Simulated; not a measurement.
Here is an unrelaxed guess for AgOsC6N6.

```yaml
crystal:
  lattice:
    - [0.00000, 5.18600, 5.18600]
    - [5.18600, 0.00000, 5.18600]
    - [5.18600, 5.18600, 0.00000]
  atoms:
    - { symbol: Ag, position: [0.50000, 0.50000, 0.50000] }
    - { symbol: Os, position: [0.00000, 0.00000, 0.00000] }
    - { symbol: C, position: [0.81720, 0.18280, 0.18280] }
    - { symbol: C, position: [0.18280, 0.81720, 0.18280] }
    - { symbol: C, position: [0.18280, 0.18280, 0.81720] }
    - { symbol: C, position: [0.18280, 0.81720, 0.81720] }
    - { symbol: C, position: [0.81720, 0.18280, 0.81720] }
    - { symbol: C, position: [0.81720, 0.81720, 0.18280] }
    - { symbol: N, position: [0.70440, 0.29560, 0.29560] }
    - { symbol: N, position: [0.29560, 0.70440, 0.29560] }
    - { symbol: N, position: [0.29560, 0.29560, 0.70440] }
    - { symbol: N, position: [0.29560, 0.70440, 0.70440] }
    - { symbol: N, position: [0.70440, 0.29560, 0.70440] }
    - { symbol: N, position: [0.70440, 0.70440, 0.29560] }
```

Level of theory: DFT PBE, scalar-relativistic, plane waves, PAW. Settings: cutoff 420 eV, Γ-centred mesh 4×4×4 on the computed 14-atom cell, Gaussian smearing of 0.10 eV; collinear spin from starting moments 0.0 1.0 0.0 0.0 0.0 0.0 0.0 0.0 0.0 0.0 0.0 0.0 0.0 0.0 μB.

Energies over the elements count from the elements' standard structures at the same level (N₂ as a molecule), with no fitted energy shifts.

Question: Estimate its pressure, forces and energy as it stands.

Answer: The pressure is 9.8 GPa (it wants to expand), the largest force is 3.60 eV/Å, and the energy is +0.78 eV/atom against the elements. The shortest distance is 1.17 Å.

Question: Is it a good guess?

Answer: A fair one: relaxing gains about 0.10 eV/atom (the start's value is from the coarse mesh, so the gain is rough) in 10 ionic steps and ends at +0.68 eV/atom on the finer mesh. The symmetry stays Fm-3m (No. 225). The volume per atom grows by 11.7 %, from 19.9 to 22.3 Å³. The shortest distance stays 1.17 Å (C–N). Conventional cell: a = 10.761 Å. Around Ag lie 6 N at 2.18 Å; around Os lie 6 C at 2.03 Å; C is surrounded by 1 N at 1.17 Å and 1 Os at 2.03 Å; around N lie 1 C at 1.17 Å and 1 Ag at 2.18 Å.

The last run used collinear spin, a 6×6×6 mesh for its 14-atom cell and Gaussian smearing of 0.10 eV. These runs have no spin–orbit coupling, which can matter for Os. The reference form of C is held partly by dispersion forces, which this level lacks. Another magnetic order may lie lower. The relaxation can't lower the symmetry of the start, and the grade says only how near the guess is to its own end. A structure relaxed within its symmetry needn't be a true minimum.

Wall-clock times with 14 atoms in the input, where recorded: PBE single point, 11 s; PBE cell relaxation (2 runs), 52 s each. They ran on one thread of AMD EPYC 9R45 (Zen 5). Launch command: `dft run input.yaml --threads 1 --pin off --max-ram 2560MiB --backend cpu --events-out ev --progress --plain --runs-dir out`. The times give a sense of scale, and aren't a controlled comparison. The hosts were shared, and the program was a development build.
